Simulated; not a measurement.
## SrBe3: before and after

Method: DFT PBE, scalar-relativistic, plane waves, PAW. All cells share a 420 eV cutoff and Γ-centred k meshes spaced at most 0.3 Å⁻¹ (0.19 for metals, 2π included).

The start was the Cu3Au (L1_2) type (Pm-3m, No. 221), relaxed within its symmetry. A cell of 8 atoms (2 times the primitive one) was then disturbed at random, relaxed without symmetry and relaxed once more on a fine mesh. The k mesh leaves about 4 meV/atom of noise in metals.

Before:

```cif
data_structure
_symmetry_space_group_name_H-M 'Pm-3m'
_symmetry_Int_Tables_number 221
_cell_length_a 4.2297
_cell_length_b 4.2297
_cell_length_c 4.2297
_cell_angle_alpha 90.000
_cell_angle_beta 90.000
_cell_angle_gamma 90.000
_cell_volume 75.67
loop_
_atom_site_label
_atom_site_type_symbol
_atom_site_symmetry_multiplicity
_atom_site_Wyckoff_symbol
_atom_site_fract_x
_atom_site_fract_y
_atom_site_fract_z
_atom_site_occupancy
Sr1 Sr 1 a 0.00000 0.00000 0.00000 1
Be1 Be 3 c 0.00000 0.50000 0.50000 1
```

After:

```cif
data_structure
_symmetry_space_group_name_H-M 'Cmmm'
_symmetry_Int_Tables_number 65
_cell_length_a 3.9749
_cell_length_b 17.0900
_cell_length_c 4.0330
_cell_angle_alpha 90.000
_cell_angle_beta 90.000
_cell_angle_gamma 90.000
_cell_volume 273.97
loop_
_atom_site_label
_atom_site_type_symbol
_atom_site_symmetry_multiplicity
_atom_site_Wyckoff_symbol
_atom_site_fract_x
_atom_site_fract_y
_atom_site_fract_z
_atom_site_occupancy
Sr1 Sr 4 i 0.00000 0.85807 0.00000 1
Be1 Be 4 j 0.00000 0.71377 0.50000 1
Be2 Be 2 b 0.50000 0.00000 0.00000 1
Be3 Be 4 j 0.00000 0.56086 0.50000 1
Be4 Be 2 d 0.00000 0.00000 0.50000 1
```

Q: Is this a distortion of the same structure or a reconstruction, and what lowers the energy?

A: A reconstruction, from Pm-3m (No. 221) to Cmmm (No. 65). Each Sr has on average 7 Sr contacts in place of 6, shorter on average (4.23 → 4.18 Å); Be–Be bonds form, at 2.08 Å.

Q: What does it gain?

A: 712 meV/atom, with the volume going from 18.92 to 17.12 Å³/atom. Against the elements the energy goes from 1.10 to 0.39 eV/atom, so the compound stays hypothetical.

Cost: 4 runs of about 21 core-minutes in all, on Arm Neoverse V1 (shared hosts).